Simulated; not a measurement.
# Equation of state of molybdenum, bcc

All numbers below come from an electronic-structure code, DFT, PBEsol, plane waves (420 eV) with PAW, scalar-relativistic. (PAW data from PBE, frozen cores regenerated.)

The cell is scaled uniformly from the relaxed one, with fractional coordinates and shape fixed. Energies are extrapolated to zero smearing, pressures are those at the given smearing. Magnetic state: spin not included.

| V (Å³/atom) | E − E₀ (meV/atom) | P (GPa) |
| --- | --- | --- |
| 13.513 | 232.2 | 45.61 |
| 14.127 | 94.4 | 27.01 |
| 14.741 | 20.9 | 11.87 |
| 15.356 | 0.0 | -0.46 |
| 15.970 | 21.9 | -10.50 |
| 16.584 | 78.6 | -18.64 |
| 17.198 | 163.5 | -25.22 |

(1) Fit a third-order Birch-Murnaghan equation.

Results:

(1) V₀ = 15.33 Å³/atom, B₀ = 280 GPa, B₀′ = 4.1.

Cost: 7 timed runs behind this (PBEsol equation of state) needed 0.53 to 0.66 s of wall time each (median 0.57 s), on 4 threads (processor not recorded). The program was a development build.
